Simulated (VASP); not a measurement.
# TePt (F-43m) in VASP: notebook

The runs below take TePt through single point, atomic charges, electron localisation function, relaxation of cell and atoms, with PBEsol+U, PBE, r2SCAN, TPSS.

All numbers are computed with VASP 6.6.1; they aren't measurements. Logs are shortened: lines on timing, memory, paths and dates and some standing lists are left out, and cuts for length are marked.

## (1) The crystal as given

It takes space group F-43m (No. 216, cubic). The conventional cell has a = 6.490 Å, b = 6.490 Å, c = 6.490 Å, α = 90.00°, β = 90.00°, γ = 90.00°. Pt (site symmetry -43m) has 4 Te at 2.81 Å as nearest neighbours. Te (site symmetry -43m) is surrounded by 4 Pt at 2.81 Å.

Measurements of this composition are mostly on another form, of space group No. 166.

## (2) Single point, PBEsol+U

Contents of INCAR:

```
SYSTEM = TePt
PREC = Accurate
ENCUT = 520
EDIFF = 1E-7
ISMEAR = 0
SIGMA = 0.05
LREAL = .FALSE.
LASPH = .TRUE.
NELM = 100
ALGO = Normal
ISIF = 2
LWAVE = .FALSE.
LCHARG = .FALSE.
LMAXMIX = 4
LDAU = .TRUE.
LDAUTYPE = 2
LDAUL = 2 -1
LDAUU = 6 0
LDAUJ = 0 0
LDAUPRINT = 1
GGA = PS
NBANDS = 15
```

Contents of KPOINTS:

```
Automatic mesh
0
G
  5 5 5
  0 0 0
```

Contents of POSCAR:

```
TePt
1.0
    0.0000000000      3.2450425500      3.2450425500
    3.2450425500      0.0000000000      3.2450425500
    3.2450425500      3.2450425500      0.0000000000
Pt Te
1 1
Direct
    0.0000000000      0.0000000000      0.0000000000
    0.2500000000      0.2500000000      0.2500000000
```

Potentials or basis: VASP PAW PBE potentials, release 64 (Pt, Te).

On the command line:

```bash
> cat potpaw_PBE.64/Pt/POTCAR potpaw_PBE.64/Te/POTCAR > POTCAR
> mpirun -np 1 vasp_std > vasp.out
```

OUTCAR:

```text
SYSTEM = TePt
   PREC = Accurate
   ENCUT = 520
   EDIFF = 1E-7
   ISMEAR = 0
   LREAL = .FALSE.
   LASPH = .TRUE.
   NELM = 100
   ISIF = 2
   GGA = PS

 ion  position               nearest neighbor table
   1  0.000  0.000  0.000-   2 2.81   2 2.81   2 2.81   2 2.81
   2  0.250  0.250  0.250-   1 2.81   1 2.81   1 2.81   1 2.81

  LATTYP: Found a face centered cubic cell.
 ALAT       =     6.4900851000

  Lattice vectors:

 A1 = (   0.0000000000,   3.2450425500,   3.2450425500)
 A2 = (   3.2450425500,   0.0000000000,   3.2450425500)
 A3 = (   3.2450425500,   3.2450425500,   0.0000000000)

Analysis of symmetry for initial positions (statically):
=====================================================================
 Subroutine PRICEL returns:
 Original cell was already a primitive cell.

 Routine SETGRP: Setting up the symmetry group for a
 face centered cubic supercell.

 Subroutine GETGRP returns: Found 24 space group operations
 (whereof 24 operations were pure point group operations)
 out of a pool of 48 trial point group operations.

The static configuration has the point symmetry T_d .

Analysis of symmetry for dynamics (positions and initial velocities):
=====================================================================
 Subroutine PRICEL returns:
 Original cell was already a primitive cell.

 Routine SETGRP: Setting up the symmetry group for a
 face centered cubic supercell.

 Subroutine GETGRP returns: Found 24 space group operations
 (whereof 24 operations were pure point group operations)
 out of a pool of 48 trial point group operations.

The dynamic configuration has the point symmetry T_d .

 Subroutine INISYM returns: Found 24 space group operations
 (whereof 24 operations are pure point group operations),
 and found     1 'primitive' translations

----------------------------------------------------------------------------------------

                                     Primitive cell

  volume of cell :      68.3426

  direct lattice vectors                    reciprocal lattice vectors
[... 139 lines left out ...]
  o =  0.8483  v =  0.0000 -0.0160  0.0000  0.9999 -0.0000  0.0000  0.0000  0.0000  0.0000  0.0000      0.0000  0.0000  0.0000  0.0000  0.0000  0.0000  0.0000  0.0000  0.0000  0.0000
  o =  0.8483  v =  0.0000  0.0000  0.0000  0.0000  0.0000  0.0000 -0.0160  0.0000  0.9999 -0.0000      0.0000  0.0000  0.0000  0.0000  0.0000  0.0000  0.0000  0.0000  0.0000  0.0000
  o =  0.8483  v =  0.0000  0.9999 -0.0000  0.0160  0.0000  0.0000  0.0000  0.0000  0.0000  0.0000      0.0000  0.0000  0.0000  0.0000  0.0000  0.0000  0.0000  0.0000  0.0000  0.0000
  o =  0.8483  v =  0.0000  0.0000  0.0000  0.0000  0.0000  0.0000  0.9999 -0.0000  0.0160  0.0000      0.0000  0.0000  0.0000  0.0000  0.0000  0.0000  0.0000  0.0000  0.0000  0.0000
  o =  0.9179  v =  0.0000 -0.0000 -0.9438  0.0000  0.3306  0.0000  0.0000  0.0000  0.0000  0.0000      0.0000  0.0000  0.0000  0.0000  0.0000  0.0000  0.0000  0.0000  0.0000  0.0000
  o =  0.9179  v =  0.0000  0.0000  0.0000  0.0000  0.0000  0.0000 -0.0000 -0.9438  0.0000  0.3306      0.0000  0.0000  0.0000  0.0000  0.0000  0.0000  0.0000  0.0000  0.0000  0.0000
  o =  0.9179  v =  0.0000  0.0000  0.0000  0.0000  0.0000  0.0000 -0.0000  0.3306  0.0000  0.9438      0.0000  0.0000  0.0000  0.0000  0.0000  0.0000  0.0000  0.0000  0.0000  0.0000
  o =  0.9179  v =  0.0000 -0.0000  0.3306  0.0000  0.9438  0.0000  0.0000  0.0000  0.0000  0.0000      0.0000  0.0000  0.0000  0.0000  0.0000  0.0000  0.0000  0.0000  0.0000  0.0000

 number of electron      16.0000001 magnetization

 Free energy of the ion-electron system (eV)
  ---------------------------------------------------
  ext. energy  EPLUGINS =         0.00000000
  ---------------------------------------------------
  free energy    TOTEN  =        -5.73897073 eV

  energy without entropy =       -5.73441552  energy(sigma->0) =       -5.73669312

 E-fermi :   3.0504     XC(G=0):  -8.8500

 val. band max:        2.9801453757   @ k =   0.2000   0.2000   0.0000
 cond. band min:       3.0736446628   @ k =   0.4000   0.2000   0.0000
 fundamental gap:      0.0934992871
 Fermi energy:         3.0504451222

 k-point     1 :       0.0000    0.0000    0.0000
  band No.  band energies     occupation
      1      -8.2883      2.00000
      2      -0.9720      2.00000
      3      -0.9720      2.00000
      4      -0.9720      2.00000
      5       0.1139      2.00000
      6       0.1139      2.00000
      7       4.5315      0.00000
      8       4.7829      0.00000
      9       4.7829      0.00000
     10       4.7829      0.00000
     11       9.1527      0.00000
     12       9.1527      0.00000
     13       9.1527      0.00000
     14      11.3389      0.00000
[... 149 lines left out ...]
      2      -1.0497      2.00000
      3      -0.7122      2.00000
      4      -0.3373      2.00000
      5       0.2191      2.00000
      6       0.2992      2.00000
      7       1.1542      2.00000
      8       1.9337      2.00000
      9       2.7518      2.00000
     10       7.7937      0.00000
     11       8.7626      0.00000
     12       9.5670      0.00000
     13      11.6806      0.00000
     14      12.8742      0.00000
     15      14.2851      0.00000

------------------------ aborting loop because EDIFF is reached ----------------------------------------

  FORCE on cell =-STRESS in cart. coord.  units (eV):
  Direction    XX          YY          ZZ          XY          YZ          ZX
  --------------------------------------------------------------------------------------
  -------------------------------------------------------------------------------------
  Total       -5.9874551     -5.9874551     -5.9874551     -0.0000000     -0.0000000     -0.0000000
  in kB     -140.3659170   -140.3659170   -140.3659170     -0.0000000     -0.0000000     -0.0000000
  external PRESSURE =    -140.3659170 kB  Pullay stress =       0.0000000 kB

 VOLUME and BASIS-vectors are now :
 -----------------------------------------------------------------------------
  energy-cutoff  :      520.00
  volume of cell :       68.34
      direct lattice vectors                 reciprocal lattice vectors
     0.000000000  3.245042550  3.245042550    -0.154081185  0.154081185  0.154081185
     3.245042550  0.000000000  3.245042550     0.154081185 -0.154081185  0.154081185
     3.245042550  3.245042550  0.000000000     0.154081185  0.154081185 -0.154081185

 POSITION                                       TOTAL-FORCE (eV/Angst)
 -----------------------------------------------------------------------------------
      0.00000      0.00000      0.00000        -0.000000     -0.000000     -0.000000
      1.62252      1.62252      1.62252         0.000000      0.000000      0.000000
 -----------------------------------------------------------------------------------
    total drift:                               -0.000000     -0.000000     -0.000000

  FREE ENERGIE OF THE ION-ELECTRON SYSTEM (eV)
  ---------------------------------------------------
  free  energy   TOTEN  =        -5.7389707279 eV

  energy  without entropy=       -5.7344155162  energy(sigma->0) =       -5.73669312
```

Wall time 7.6 s (1 thread of Intel Xeon 6975P-C (Granite Rapids), shared host); peak memory 0.2 GiB.

What came out:

| Item | Value |
| --- | --- |
| Free energy | -5.7390 eV |
| Pressure | -14.0 GPa |
| Band gap on the k mesh | none (metal or under the smearing width) |

Levels at points of the mesh, in eV from the Fermi level:
```tsv
k point	band 5	band 6	band 7	band 8	band 9	band 10
(0.00, 0.00, 0.00)	-2.94	-2.94	1.48	1.73	1.73	1.73
```

Eigenvalues of the final occupation matrices:
```
    site  spin  trace               eigenvalues
site 1 d     1   4.38  0.85 0.85 0.85 0.92 0.92
site 1 d     2   4.38  0.85 0.85 0.85 0.92 0.92
```

Caveat: the PAW data sets were made with another functional, which shifts forces and pressure a little; U without spin polarisation on a metal has little footing; the U is typed as a test and isn't derived for this compound.

## (3) Atomic charges, PBE

Contents of INCAR:

```
SYSTEM = TePt
PREC = Accurate
ENCUT = 520
EDIFF = 1E-7
ISMEAR = 0
SIGMA = 0.02
LREAL = .FALSE.
LASPH = .TRUE.
NELM = 80
ALGO = Normal
ISIF = 2
LWAVE = .FALSE.
LCHARG = .FALSE.
GGA = PE
LORBIT = 11
```

Contents of KPOINTS:

```
regular mesh
0
G
  7 7 7
  0 0 0
```

POSCAR is that of step 2.

Potentials or basis: VASP PAW PBE potentials, release 64 (Pt, Te).

On the command line:

```bash
> cat potpaw_PBE.64/Pt/POTCAR potpaw_PBE.64/Te/POTCAR > POTCAR
> mpirun -np 1 vasp_std > vasp.out
```

It took 13 s on 1 thread of Intel Xeon 6975P-C (Granite Rapids), shared host; peak memory 0.21 GiB.

Results (log left out):

```yaml
Free_energy: -8.8929 eV
Pressure: -10.6 GPa
Band_gap_on_the_k_mesh: none (metal or under the smearing width)
Valence_electrons_inside_the_program's_atomic_spheres: Pt 8.98; Te 3.20
```

Levels at points of the mesh, in eV from the Fermi level:
```csv
k point,band 5,band 6,band 7,band 8,band 9,band 10,band 11,band 12
"(0.00, 0.00, 0.00)",-2.01,-2.01,0.90,1.77,1.77,1.77,5.53,5.53
```

## (4) Electron localisation function, PBE

Contents of INCAR:

```
SYSTEM = TePt
PREC = Accurate
ENCUT = 520
EDIFF = 1E-7
ISMEAR = 0
SIGMA = 0.02
LREAL = .FALSE.
LASPH = .TRUE.
NELM = 100
ALGO = Normal
ISIF = 2
LWAVE = .FALSE.
LCHARG = .TRUE.
GGA = PE
LELF = .TRUE.
```

Contents of KPOINTS:

```
Automatic mesh
0
G
  7 7 7
  0 0 0
```

POSCAR is that of step 3.

On the command line:

```bash
> cat potpaw_PBE.64/Pt/POTCAR potpaw_PBE.64/Te/POTCAR > POTCAR
> mpirun -np 1 vasp_std > vasp.out
```

Run time: 16 s. Hardware: 1 thread of Intel Xeon 6975P-C (Granite Rapids), shared host; peak memory 0.2 GiB.

The run converged. Its results:

| Item | Value |
| --- | --- |
| Free energy | -8.8929 eV |
| Pressure | -10.6 GPa |
| Band gap on the k mesh | none (metal or under the smearing width) |

Levels at points of the mesh, in eV from the Fermi level:
| k point | band 5 | band 6 | band 7 | band 8 | band 9 | band 10 | band 11 | band 12 |
| --- | --- | --- | --- | --- | --- | --- | --- | --- |
| (0.00, 0.00, 0.00) | -2.01 | -2.01 | 0.90 | 1.77 | 1.77 | 1.77 | 5.53 | 5.53 |

## (5) Relaxation of cell and atoms, r2SCAN

Contents of INCAR:

```
SYSTEM = TePt
PREC = Accurate
ENCUT = 600
EDIFF = 1E-7
ISMEAR = 0
SIGMA = 0.05
LREAL = .False.
LASPH = .True.
NELM = 60
ALGO = Normal
ISIF = 3
LWAVE = .False.
LCHARG = .False.
METAGGA = R2SCAN
LMIXTAU = .True.
IBRION = 2
NSW = 60
EDIFFG = -0.01
```

Contents of KPOINTS:

```
regular mesh
0
Gamma
  7 7 7
  0 0 0
```

POSCAR is that of step 4.

On the command line:

```bash
> cat potpaw_PBE.64/Pt/POTCAR potpaw_PBE.64/Te/POTCAR > POTCAR
> mpirun -np 1 vasp_std > vasp.out
```

It took 9.9 min on 1 thread of Intel Xeon Platinum 8375C at 2.90GHz (Ice Lake), shared host; peak memory 0.29 GiB.

Results (log left out):

- Free energy: -77.1833 eV
- Relaxed volume: 26.68 Å³/atom
- Relaxed cell: a = 4.226 Å, b = 4.226 Å, c = 4.226 Å, α = 60.00°, β = 60.00°, γ = 60.00°
- Space group after relaxing (to 0.05 Å): F-43m (No. 216)
- Energy gained by relaxing: 378.3 meV/atom
- Ionic steps: 7
- Pressure after relaxing: 0.0 GPa
- Band gap on the k mesh: none (metal or under the smearing width)

Step by step:
```
step  energy change (eV)  largest force (eV/Å)  pressure (GPa)  volume (Å³)
   1              0.0000                0.0000          -12.51        68.34
   2             -0.2405                0.0000           24.13        45.21
   3             -0.7560                0.0000           -0.57        53.69
   4             -0.7566                0.0000           -0.10        53.42
   5             -0.7564                0.0000            0.40        53.15
   6             -0.7563                0.0000           -0.44        53.62
   7             -0.7566                0.0000            0.02        53.36
```

Final structure:
```
Pt Te
1.0
     0.00000    2.98806    2.98806
     2.98806    0.00000    2.98806
     2.98806    2.98806    0.00000
Pt Te
1 1
Direct
  0.00000 0.00000 0.00000
  0.25000 0.25000 0.25000
```

Levels at points of the mesh, in eV from the Fermi level:
| k point | band 4 | band 5 | band 6 | band 7 | band 8 | band 9 | band 10 | band 11 | band 12 |
| --- | --- | --- | --- | --- | --- | --- | --- | --- | --- |
| (0.00, 0.00, 0.00) | -5.29 | -3.09 | -3.09 | 2.27 | 2.81 | 2.81 | 2.81 | 5.92 | 5.92 |

Caveat: the volume moved by over 15 % at a fixed basis, so the end points are rough; the PAW data sets were made with another functional, which shifts forces and pressure a little.

## (6) Relaxation of cell and atoms, TPSS

Contents of INCAR:

```
SYSTEM = TePt
PREC = Accurate
ENCUT = 600
EDIFF = 1E-7
ISMEAR = 0
SIGMA = 0.05
LREAL = .FALSE.
LASPH = .TRUE.
NELM = 100
ALGO = Normal
ISIF = 3
LWAVE = .FALSE.
LCHARG = .FALSE.
METAGGA = TPSS
LMIXTAU = .TRUE.
IBRION = 2
NSW = 40
EDIFFG = -0.01
```

Contents of KPOINTS:

```
regular mesh
0
G
  7 7 7
  0 0 0
```

POSCAR is that of step 5.

Potentials or basis: VASP PAW PBE potentials, release 64 (Pt, Te).

On the command line:

```bash
> cat potpaw_PBE.64/Pt/POTCAR potpaw_PBE.64/Te/POTCAR > POTCAR
> mpirun -np 1 vasp_std > vasp.out
```

Run time: 10 min. Hardware: 1 thread of Intel Xeon Platinum 8375C at 2.90GHz (Ice Lake), shared host; peak memory 0.29 GiB.

The run converged. Its results:

* Free energy: -17.6239 eV
* Relaxed volume: 27.08 Å³/atom
* Relaxed cell: a = 4.247 Å, b = 4.247 Å, c = 4.247 Å, α = 60.00°, β = 60.00°, γ = 60.00°
* Space group after relaxing (to 0.05 Å): F-43m (No. 216)
* Energy gained by relaxing: 317.5 meV/atom
* Ionic steps: 6
* Pressure after relaxing: 0.0 GPa
* Band gap on the k mesh: none (metal or under the smearing width)

The path:
| step | energy change (eV) | largest force (eV/Å) | pressure (GPa) | volume (Å³) |
| --- | --- | --- | --- | --- |
| 1 | 0.0000 | 0.0000 | -11.20 | 68.34 |
| 2 | -0.3248 | 0.0000 | 16.74 | 47.33 |
| 3 | -0.6348 | 0.0000 | -0.32 | 54.36 |
| 4 | -0.6350 | 0.0000 | 0.10 | 54.10 |
| 5 | -0.6350 | 0.0000 | -0.09 | 54.22 |
| 6 | -0.6350 | 0.0000 | 0.01 | 54.16 |

Final structure:
```cif
data_structure
_symmetry_space_group_name_H-M 'P 1'
_symmetry_Int_Tables_number 1
_cell_length_a 4.2467
_cell_length_b 4.2467
_cell_length_c 4.2467
_cell_angle_alpha 60.000
_cell_angle_beta 60.000
_cell_angle_gamma 60.000
_cell_volume 54.16
loop_
_atom_site_label
_atom_site_type_symbol
_atom_site_fract_x
_atom_site_fract_y
_atom_site_fract_z
_atom_site_occupancy
Pt1 Pt 0.00000 0.00000 0.00000 1
Te1 Te 0.25000 0.25000 0.25000 1
```

Levels at points of the mesh, in eV from the Fermi level:
| k point | band 5 | band 6 | band 7 | band 8 | band 9 | band 10 | band 11 | band 12 |
| --- | --- | --- | --- | --- | --- | --- | --- | --- |
| (0.00, 0.00, 0.00) | -2.89 | -2.89 | 1.89 | 2.66 | 2.66 | 2.66 | 5.76 | 5.76 |

Caveat: the volume moved by over 15 % at a fixed basis, so the end points are rough; the PAW data sets were made with another functional, which shifts forces and pressure a little. The run has no spin-orbit coupling, so splittings on Pt, Te are missing.

## (7) The runs side by side

| task | level | U | cell | k mesh | cutoff (eV) | smearing | gap on the mesh (eV) | pressure (GPa) | relaxed volume (Å³/atom) |
| --- | --- | --- | --- | --- | --- | --- | --- | --- | --- |
| single point | PBEsol+U | Pt d U = 6 eV | as given | 5 × 5 × 5 | 520 | gaussian 0.05 eV | none | -14.0 | - |
| atomic charges | PBE | - | as given | 7 × 7 × 7 | 520 | gaussian 0.02 eV | none | -10.6 | - |
| electron localisation function | PBE | - | as given | 7 × 7 × 7 | 520 | gaussian 0.02 eV | none | -10.6 | - |
| relaxation of cell and atoms | r2SCAN | - | relaxed | 7 × 7 × 7 | 600 | gaussian 0.05 eV | none | 0.0 | 26.68 |
| relaxation of cell and atoms | TPSS | - | relaxed | 7 × 7 × 7 | 600 | gaussian 0.05 eV | none | 0.0 | 27.08 |

Alike in all rows: potentials or basis VASP PAW PBE potentials, release 64 (Pt, Te); no spin polarisation.

Every run on the cell as given and a fine mesh finds a metal. The pressure there spans -14.0 GPa (PBEsol+U) to -10.6 GPa (PBE); a positive pressure means that this level wants a larger cell, a negative one a smaller.

Caveats: the PAW data sets were made with another functional, which shifts forces and pressure a little (some runs); the volume moved by over 15 % at a fixed basis, so the end points are rough (some runs); U without spin polarisation on a metal has little footing (some runs); the U is typed as a test and isn't derived for this compound (some runs).

Total energies depend on the potentials used, so only differences within one code and one set of settings carry meaning.
